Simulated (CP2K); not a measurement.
# BAs (Pm-3m) in CP2K: reference runs

Aim: a first look at BAs with PBE, on the cell as given and on a disturbed one.

Everything below comes from runs of CP2K 2026.2. Logs are shortened: lines on timing, memory, paths and dates and some standing lists are left out, and cuts for length are marked.

### 1 The structure

The structure is cubic, space group Pm-3m (No. 221). Conventional cell: a = 2.934 Å, b = 2.934 Å, c = 2.934 Å, α = 90.00°, β = 90.00°, γ = 90.00°. B (site symmetry m-3m) has 8 As at 2.54 Å as nearest neighbours. Around As (site symmetry m-3m) lie 8 B at 2.54 Å.

The cell was built by a generator and needn't be a form met in nature.

### 2 Single point, PBE

bas_scf.inp

```
&GLOBAL
  PROJECT bas_scf
  RUN_TYPE ENERGY_FORCE
  PRINT_LEVEL LOW
&END GLOBAL
&FORCE_EVAL
  METHOD QS
  STRESS_TENSOR ANALYTICAL
  &DFT
    BASIS_SET_FILE_NAME BASIS_MOLOPT_UZH
    POTENTIAL_FILE_NAME POTENTIAL_UZH
    &MGRID
      CUTOFF 450
      REL_CUTOFF 60
      NGRIDS 4
    &END MGRID
    &QS
      METHOD GPW
      EPS_DEFAULT 1.0E-10
    &END QS
    &KPOINTS
      SCHEME MONKHORST-PACK 9 9 9
      GAMMA_CENTERED T
      SYMMETRY T
      SYMMETRY_BACKEND SPGLIB
    &END KPOINTS
    &SCF
      SCF_GUESS ATOMIC
      EPS_SCF 1.0E-6
      MAX_SCF 100
      ADDED_MOS 10
      CHOLESKY OFF
      EPS_EIGVAL 1.0E-7
      &DIAGONALIZATION ON
        ALGORITHM STANDARD
      &END DIAGONALIZATION
      &MIXING ON
        METHOD BROYDEN_MIXING
        ALPHA 0.4
        BETA 1.5
        NBUFFER 8
      &END MIXING
      &SMEAR ON
        METHOD FERMI_DIRAC
        ELECTRONIC_TEMPERATURE [K] 580.226
      &END SMEAR
    &END SCF
    &XC
      &XC_FUNCTIONAL
        &GGA_X_PBE
        &END GGA_X_PBE
        &GGA_C_PBE
        &END GGA_C_PBE
      &END XC_FUNCTIONAL
    &END XC
    &PRINT
      &KPOINTS ON
      &END KPOINTS
      &MULLIKEN ON
      &END MULLIKEN
      &MO ON
        ENERGIES T
        OCCUPATION_NUMBERS T
        &EACH
          QS_SCF 0
        &END EACH
        ADD_LAST NUMERIC
      &END MO
      &LOWDIN ON
      &END LOWDIN
      &HIRSHFELD ON
        SHAPE_FUNCTION DENSITY
      &END HIRSHFELD
      &E_DENSITY_CUBE ON
        STRIDE 1
      &END E_DENSITY_CUBE
      &V_HARTREE_CUBE ON
        STRIDE 1
      &END V_HARTREE_CUBE
      &ELF_CUBE ON
        STRIDE 1
      &END ELF_CUBE
    &END PRINT
  &END DFT
  &SUBSYS
    &CELL
      ABC 2.9343700000 2.9343700000 2.9343700000
      ALPHA_BETA_GAMMA 90.0000000000 90.0000000000 90.0000000000
      PERIODIC XYZ
    &END CELL
    &COORD
      B   1.4671850000 1.4671850000 1.4671850000
      As  0.0000000000 0.0000000000 0.0000000000
    &END COORD
    &KIND B
      BASIS_SET TZVP-MOLOPT-PBE-GTH-q3
      POTENTIAL GTH-PBE-q3
    &END KIND
    &KIND As
      BASIS_SET TZVP-MOLOPT-PBE-GTH-q5
      POTENTIAL GTH-PBE-q5
    &END KIND
    &PRINT
      &ATOMIC_COORDINATES ON
      &END ATOMIC_COORDINATES
      &CELL ON
      &END CELL
      &SYMMETRY ON
      &END SYMMETRY
    &END PRINT
  &END SUBSYS
  &PRINT
    &FORCES ON
    &END FORCES
    &STRESS_TENSOR ON
    &END STRESS_TENSOR
  &END PRINT
&END FORCE_EVAL
```

Potentials or basis: POTENTIAL_UZH B GTH-PBE-q3, As GTH-PBE-q5; TZVP-MOLOPT-PBE-GTH basis.

Launch:

```console
OMP_NUM_THREADS=1 cp2k.psmp -i bas_scf.inp -o bas_scf.out
```

bas_scf.out:

```text

 CP2K| version string:                                       CP2K version 2026.2
 CP2K| Input file name                                               bas_scf.inp

 GLOBAL| Force Environment number                                              1
 GLOBAL| Basis set file name                                    BASIS_MOLOPT_UZH
 GLOBAL| Potential file name                                       POTENTIAL_UZH
 GLOBAL| MM Potential file name                                     MM_POTENTIAL
 GLOBAL| Coordinate file name                                      __STD_INPUT__
 GLOBAL| Method name                                                        CP2K
 GLOBAL| Project name                                                    bas_scf
 GLOBAL| Run type                                                   ENERGY_FORCE
 GLOBAL| FFT library                                                       FFTW3
 GLOBAL| Diagonalization library                                       ScaLAPACK
 GLOBAL| Cholesky decomposition library                                ScaLAPACK
 GLOBAL| DGEMM library                                                      BLAS
 GLOBAL| Direct generalized diagonalization requested                          F
 GLOBAL| Matrix multiplication library                                 ScaLAPACK
 GLOBAL| Global print level                                                  LOW
 GLOBAL| Total number of message passing processes                             1
 GLOBAL| Number of threads for this process                                    1
 GLOBAL| CPU model name                                                  UNKNOWN

 CELL| Volume [angstrom^3]:                                            25.266473
 CELL| Vector a [angstrom]:       2.934     0.000     0.000   |a| =     2.934370
 CELL| Vector b [angstrom]:       0.000     2.934     0.000   |b| =     2.934370
 CELL| Vector c [angstrom]:       0.000     0.000     2.934   |c| =     2.934370
 CELL| Angle (b,c), alpha [degree]:                                    90.000000
 CELL| Angle (a,c), beta  [degree]:                                    90.000000
 CELL| Angle (a,b), gamma [degree]:                                    90.000000
 CELL| Numerically orthorhombic:                                             YES
 CELL| Periodicity                                                           XYZ

 CELL_REF| Volume [angstrom^3]:                                        25.266473
 CELL_REF| Vector a [angstrom     2.934     0.000     0.000   |a| =     2.934370
 CELL_REF| Vector b [angstrom     0.000     2.934     0.000   |b| =     2.934370
 CELL_REF| Vector c [angstrom     0.000     0.000     2.934   |c| =     2.934370
 CELL_REF| Angle (b,c), alpha [degree]:                                90.000000
 CELL_REF| Angle (a,c), beta  [degree]:                                90.000000
 CELL_REF| Angle (a,b), gamma [degree]:                                90.000000
 CELL_REF| Numerically orthorhombic:                                         YES
 CELL_REF| Periodicity                                                       XYZ

[... 8 lines left out ...]
 TOTAL NUMBERS AND MAXIMUM NUMBERS

  Total number of            - Atomic kinds:                                   2
                             - Atoms:                                          2
                             - Shell sets:                                     2
                             - Shells:                                        14
                             - Primitive Cartesian functions:                  9
                             - Cartesian basis functions:                     36
                             - Spherical basis functions:                     34

  Maximum angular momentum of- Orbital basis functions:                        2
                             - Local part of the GTH pseudopotential:          2
                             - Non-local part of the GTH pseudopotential:      4

 MODULE QUICKSTEP: ATOMIC COORDINATES IN ANGSTROM

   Atom Kind Element         X             Y             Z       Z(eff)     Mass
      1    1 B     5      1.467185      1.467185      1.467185   3.0000  10.8110
      2    2 As   33      0.000000      0.000000      0.000000   5.0000  74.9216

 Crystal Symmetry Information
       International Symbol:                                               Pm-3m
       Point Group Symbol:                                                  m-3m
       Schoenflies Symbol:                                                  Oh^1
       Number of Symmetry Operations:                                         48

 SCF PARAMETERS         Density guess:                                    ATOMIC
                        --------------------------------------------------------
                        max_scf:                                             100
[... 77 lines left out ...]
 Number of orbital functions:                                                 34
 Number of independent orbital functions:                                     34

 SCF WAVEFUNCTION OPTIMIZATION

  Step     Update method      Time    Convergence         Total energy    Change
  ------------------------------------------------------------------------------
     1 NoMix/Diag. 0.40E+00    1.4     1.16178817        -9.3446189759 -9.34E+00
     2 Broy./Diag. 0.40E+00    1.0     0.04663573        -9.1648825436  1.80E-01
     3 Broy./Diag. 0.40E+00    1.1     0.08560856        -9.1067520953  5.81E-02
     4 Broy./Diag. 0.40E+00    1.1     0.00776855        -9.0530414122  5.37E-02
     5 Broy./Diag. 0.40E+00    1.1     0.00331209        -9.0343774276  1.87E-02
     6 Broy./Diag. 0.40E+00    1.1     0.00088963        -9.0314701233  2.91E-03
     7 Broy./Diag. 0.40E+00    1.1     0.00010110        -9.0310939526  3.76E-04
     8 Broy./Diag. 0.40E+00    1.1     0.00008807        -9.0310751218  1.88E-05
     9 Broy./Diag. 0.40E+00    1.1     0.00001133        -9.0310696584  5.46E-06
    10 Broy./Diag. 0.40E+00    1.1     0.00001065        -9.0310705675 -9.09E-07
    11 Broy./Diag. 0.40E+00    1.1     0.00000018        -9.0310699017  6.66E-07

  *** SCF run converged in    11 steps ***

  Electronic density on regular grids:         -8.0000000000        0.0000000000
  Core density on regular grids:                7.9999999981       -0.0000000019
  Total charge density on r-space grids:       -0.0000000019
  Total charge density g-space grids:          -0.0000000019

  Overlap energy of the core charge distribution:               0.00000000001760
  Self energy of the core charge distribution:                -19.60156409161538
  Core Hamiltonian energy:                                      4.87537147277033
  Hartree energy:                                               8.29486118365982
  Exchange-correlation energy:                                 -2.59936026373772
  Electronic entropic energy:                                  -0.00037820279744
  Fermi energy:                                                 0.29407281831414

  Total energy:                                                -9.03106990171701
  Total energy (extrapolated to T->0):                         -9.03088080031829

 MO| EIGENVALUES AND OCCUPATION NUMBERS FOR K POINT 1
 MO|
 MO|  Index      Eigenvalue [a.u.]        Eigenvalue [eV]             Occupation
 MO|      1               0.009562               0.260182               2.000000
 MO|      2               0.142638               3.881374               2.000000
 MO|      3               0.170515               4.639937               2.000000
 MO|      4               0.170515               4.639937               2.000000
 MO|      5               0.213683               5.814597               2.000000
 MO|      6               0.249626               6.792664               2.000000
 MO|      7               0.249626               6.792664               2.000000
 MO|      8               0.300009               8.163665               0.076051
 MO|      9               0.998911              27.181742               0.000000
 MO|     10               1.011738              27.530796               0.000000
 MO|     11               1.011738              27.530796               0.000000
 MO|     12               1.263965              34.394234               0.000000
 MO|     13               1.263965              34.394234               0.000000
[... 258 lines left out ...]
 MO|      3               0.304002               8.272327               0.008957
 MO|      4               0.367368               9.996590               0.000000
 MO|      5               0.386082              10.505818               0.000000
 MO|      6               0.446009              12.136516               0.000000
 MO|      7               0.468303              12.743172               0.000000
 MO|      8               0.518577              14.111204               0.000000
 MO|      9               0.676237              18.401334               0.000000
 MO|     10               0.799676              21.760286               0.000000
 MO|     11               0.966165              26.290693               0.000000
 MO|     12               0.968440              26.352584               0.000000
 MO|     13               1.039464              28.285267               0.000000
 MO|     14               1.044693              28.427543               0.000000
 MO| Sum:                                                               4.008957
 MO| E(Fermi):            0.294073 a.u.          8.002128 eV

 [... the levels of further k-points ...]

 The electron density is written in Cube    file format to the file:

 bas_scf-ELECTRON_DENSITY-1_0.cube

 !-----------------------------------------------------------------------------!
                     Mulliken Population Analysis

 #  Atom  Element  Kind  Atomic population                           Net charge
       1     B        1          3.791532                             -0.791532
       2     As       2          4.208468                              0.791532
 # Total charge                              8.000000                  0.000000

 !-----------------------------------------------------------------------------!

 !-----------------------------------------------------------------------------!
                           Hirshfeld Charges

  #Atom  Element  Kind  Ref Charge     Population                    Net charge
      1       B      1       3.000          3.081                        -0.081
      2       As     2       5.000          4.919                         0.081

  Total Charge                                                           -0.000
 !-----------------------------------------------------------------------------!

 LOWDIN POPULATION ANALYSIS

 #  Atom  Element  Kind  Atomic population                           Net charge
       1     B        1          3.179687                             -0.179687
       2     As       2          4.820313                              0.179687
 # Total charge                              8.000000                  0.000000

               ----- ELF is computed on the real space grid -----

 ELF is written in Cube    file format to the file:

 bas_scf-ELF_S1-1_0.cube

 ENERGY| Total FORCE_EVAL ( QS ) energy [hartree]             -9.031069636444888

 FORCES| Atomic forces [hartree/bohr]
 FORCES|   Atom     x               y               z               |f|
 FORCES|      1  1.96995653E-12  1.95846872E-12  1.99009504E-12   3.41713428E-12
 FORCES|      2  1.84781801E-11  1.84900924E-11  1.84575075E-11   3.20000975E-11
 FORCES| Sum     2.04481366E-11  2.04485612E-11  2.04476026E-11
 FORCES| Total atomic force                                       3.54171483E-11

 STRESS| Analytical stress tensor [bar]
 STRESS|                        x                   y                   z
 STRESS|      x        1.14449122477E+04   3.10640844687E-05   3.09724964342E-05
 STRESS|      y        3.10640844687E-05   1.14449122477E+04   3.09579669628E-05
 STRESS|      z        3.09724964342E-05   3.09579669628E-05   1.14449122478E+04
 STRESS| 1/3 Trace                                             1.14449122477E+04
 STRESS| Determinant                                           1.49912346291E+12

 STRESS| Eigenvectors and eigenvalues of the analytical stress tensor [bar]
 STRESS|                        1                   2                   3
 STRESS| Eigenvalues   1.14449122167E+04   1.14449122168E+04   1.14449123097E+04
 STRESS|      x           0.707176467826     -0.407701137094      0.577651474650
 STRESS|      y          -0.707036931765     -0.408323993171      0.577382276937
 STRESS|      z          -0.000469545945      0.816732085456      0.577016880267
```

It took 16 s on 1 thread of Arm Neoverse V2, shared host; peak memory 0.21 GiB.

What came out:

```yaml
Free_energy: -245.7479 eV
Pressure: 1.1 GPa
Band_gap_on_the_k_mesh: none (metal or under the smearing width)
Mulliken_charges: B -0.79; As +0.79 e
Hirshfeld_charges: B -0.08; As +0.08 e
```

Levels at points of the mesh, in eV from the Fermi level:
```
           k point  band 1  band 2  band 3  band 4  band 5  band 6  band 7  band 8
(0.00, 0.00, 0.00)  -15.67   -0.73   -0.73   -0.73   -0.15    6.11    6.11    9.35
```

Caveat: Mulliken charges move with the basis; the basis of atomic orbitals isn't converged, which shifts pressures, moduli and gaps.

### 3 Single point, PBE (atoms moved at random, drawn with an rms of 0.05 Å)

bas_scf.inp: that of step 2 with these lines changed.

```diff
@@ -14,3 +14,3 @@
       REL_CUTOFF 60
-      NGRIDS 4
+      NGRIDS 5
     &END MGRID
@@ -48,7 +48,3 @@
     &XC
-      &XC_FUNCTIONAL
-        &GGA_X_PBE
-        &END GGA_X_PBE
-        &GGA_C_PBE
-        &END GGA_C_PBE
+      &XC_FUNCTIONAL PBE
       &END XC_FUNCTIONAL
@@ -73,11 +69,2 @@
       &END HIRSHFELD
-      &E_DENSITY_CUBE ON
-        STRIDE 1
-      &END E_DENSITY_CUBE
-      &V_HARTREE_CUBE ON
-        STRIDE 1
-      &END V_HARTREE_CUBE
-      &ELF_CUBE ON
-        STRIDE 1
-      &END ELF_CUBE
     &END PRINT
@@ -91,4 +78,4 @@
     &COORD
-      B   1.4671850000 1.4671850000 1.4671850000
-      As  0.0000000000 0.0000000000 0.0000000000
+      B   1.4797617098 1.5005165088 1.4543177875
+      As  0.0278765150 0.0107867441 0.0590248525
     &END COORD
```

Potentials or basis: POTENTIAL_UZH B GTH-PBE-q3, As GTH-PBE-q5; TZVP-MOLOPT-PBE-GTH basis.

Launch:

```console
OMP_NUM_THREADS=1 cp2k.psmp -i bas_scf.inp -o bas_scf.out
```

bas_scf.out:

```text

 CP2K| version string:                                       CP2K version 2026.2
 CP2K| Input file name                                               bas_scf.inp

 GLOBAL| Force Environment number                                              1
 GLOBAL| Basis set file name                                    BASIS_MOLOPT_UZH
 GLOBAL| Potential file name                                       POTENTIAL_UZH
 GLOBAL| MM Potential file name                                     MM_POTENTIAL
 GLOBAL| Coordinate file name                                      __STD_INPUT__
 GLOBAL| Method name                                                        CP2K
 GLOBAL| Project name                                                    bas_scf
 GLOBAL| Run type                                                   ENERGY_FORCE
 GLOBAL| FFT library                                                       FFTW3
 GLOBAL| Diagonalization library                                       ScaLAPACK
 GLOBAL| Cholesky decomposition library                                ScaLAPACK
 GLOBAL| DGEMM library                                                      BLAS
 GLOBAL| Direct generalized diagonalization requested                          F
[... 502 lines left out ...]
       1     B        1          3.181111                             -0.181111
       2     As       2          4.818889                              0.181111
 # Total charge                              8.000000                  0.000000

 ENERGY| Total FORCE_EVAL ( QS ) energy [hartree]             -9.031172399513107

 FORCES| Atomic forces [hartree/bohr]
 FORCES|   Atom     x               y               z               |f|
 FORCES|      1 -2.68210534E-04  3.92292823E-04 -1.28375081E-03   1.36888520E-03
 FORCES|      2  2.66529685E-04 -3.93715855E-04  1.28567408E-03   1.37076916E-03
 FORCES| Sum    -1.68084922E-06 -1.42303192E-06  1.92326806E-06
 FORCES| Total atomic force                                       2.92390731E-06

 STRESS| Analytical stress tensor [bar]
 STRESS|                        x                   y                   z
 STRESS|      x        1.47625585128E+04  -3.67701105812E+01   1.69638895782E+02
 STRESS|      y       -3.67701105812E+01   1.44919351410E+04  -2.53133784013E+02
 STRESS|      z        1.69638895782E+02  -2.53133784013E+02   9.88827293469E+03
 STRESS| 1/3 Trace                                             1.30475888628E+04
 STRESS| Determinant                                           2.11410454819E+12

 STRESS| Eigenvectors and eigenvalues of the analytical stress tensor [bar]
 STRESS|                        1                   2                   3
 STRESS| Eigenvalues   9.86867144232E+03   1.44979927765E+04   1.47761023697E+04
 STRESS|      x          -0.034183384153      0.167572898510      0.985266877517
 STRESS|      y           0.054367289789      0.984695054303     -0.165589395289
 STRESS|      z           0.997935716391     -0.047905883938      0.042770693649
```

Run time: 24 s. Hardware: 1 thread of Arm Neoverse V2, shared host; peak memory 0.24 GiB.

What came out:

```yaml
Free_energy: -245.7507 eV
Pressure: 1.3 GPa
Largest_force: 0.070 eV/Å
Band_gap_on_the_k_mesh: none (metal or under the smearing width)
Mulliken_charges: B -0.78; As +0.78 e
Hirshfeld_charges: B -0.08; As +0.08 e
```

Forces on the atoms (eV/Å):
```
B   -0.014  0.020 -0.066
As   0.014 -0.020  0.066
```

Stress tensor (GPa, compression positive):
```
 1.48  0.00  0.02
 0.00  1.45 -0.03
 0.02 -0.03  0.99
```

Caveat: Mulliken charges move with the basis; the basis of atomic orbitals isn't converged, which shifts pressures, moduli and gaps.
